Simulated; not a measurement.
Structure search for ReS3

Level of theory: DFT PBE, scalar-relativistic, plane waves, PAW. Settings: cutoff 420 eV, Γ-centred meshes spaced at most about 0.3 Å⁻¹, and about 0.25 Å⁻¹ or finer for metals (2π included), Gaussian smearing. No spin polarisation.

The zero of energy is the elements' standard structures at the same level; no fitted shifts are applied.

These are static total energies at zero pressure. Larger cells and other orderings weren't all tried, so the list isn't exhaustive. Weakly bound directions are ill-defined at this level, which has no dispersion term (P6_3/mmc, P4/mmm at 19.2 Å³/atom, P4/mmm at 23.2 Å³/atom), and this can change margins and order among such cells. These runs have no spin–orbit coupling, which can matter for Re. In P4/mmm at 19.2 Å³/atom, Im-3m, I4/mmm, P4/mmm at 23.2 Å³/atom an odd number of electrons in the primitive cell allows no gap without spin; a larger cell or a magnetic state could open one. The reference form of S is held partly by dispersion forces, which this level lacks.

Invented guesses were relaxed alike, and ends that match in structure were merged. ΔE counts from the first row. Coordination counts S atoms around Re (those within 1.25 times the shortest such distance or 1.15 times the sum of covalent radii; a plus sign parts nearer from farther groups). The ends were matched against large subsets of the Crystallography Open Database and the Materials Project, so a missing match doesn't prove that a structure is unreported.

```tsv
#	reached from	type and space group	atoms	Å³/atom	coordination	ΔE (meV/atom)	gap on mesh (eV)	in databases
1	Dy3Lu type (P6_3/mmc)	P6_3/mmc (No. 194)	8	30.0	Re 6	0	0.00	no match
2	Al3Cu type (P4/mmm)	P4/mmm (No. 123)	4	19.2	Re 8	353	0.00	no match
3	random cell	Im-3m (No. 229)	4	14.9	Re 6	700	0.00	no match
4	LiNi3 type (I4/mmm)	I4/mmm (No. 139)	4	14.1	Re 8+4	896	0.00	no match
5	CdAu3 type (P4/mmm)	P4/mmm (No. 123)	4	23.2	Re 4	1073	0.00	no match
```

The lowest: Space group P6_3/mmc (No. 194), hexagonal, a = 9.848 Å, c = 2.860 Å. Re has 6 S at 2.35 Å and 2 Re at 2.86 Å; around S lie 2 Re at 2.35 Å. Its energy over the elements is −0.11 eV/atom. It lies below the elements, which doesn't yet make it stable against other compounds or structures. An observed structure of this formula, if there is one, may be missing.

```
Re S
1.0
     9.84770    0.00000    0.00000
    -4.92385    8.52836    0.00000
     0.00000    0.00000    2.86004
Re S
2 6
Direct
  0.33333 0.66667 0.75000
  0.66667 0.33333 0.25000
  0.22426 0.44852 0.25000
  0.22426 0.77574 0.25000
  0.55148 0.77574 0.25000
  0.77574 0.55148 0.75000
  0.77574 0.22426 0.75000
  0.44852 0.22426 0.75000
```

The second: Space group P4/mmm (No. 123), tetragonal, a = 2.839 Å, c = 9.504 Å. Around Re lie 8 S at 2.50 Å and 4 Re at 2.84 Å; S on a site of symmetry 4/mmm is surrounded by 4 S at 2.84 Å; around S on a site of symmetry 4mm lie 4 Re at 2.50 Å and 5 S at 2.84–2.98 Å. Counting S atoms around Re, the first has Re 6 and the second has Re 8. Shaken at random and relaxed again, row 2 came back. Cells without such a test can be saddle points.

```
CELL_PARAMETERS angstrom
2.83902 0.00000 0.00000
0.00000 2.83902 0.00000
0.00000 0.00000 9.50414
ATOMIC_POSITIONS crystal
Re 0.00000 0.00000 0.00000
S 0.00000 0.00000 0.50000
S 0.50000 0.50000 0.15660
S 0.50000 0.50000 0.84340
```

Some types were kept out of the candidates beforehand, so the set may lack a known form.
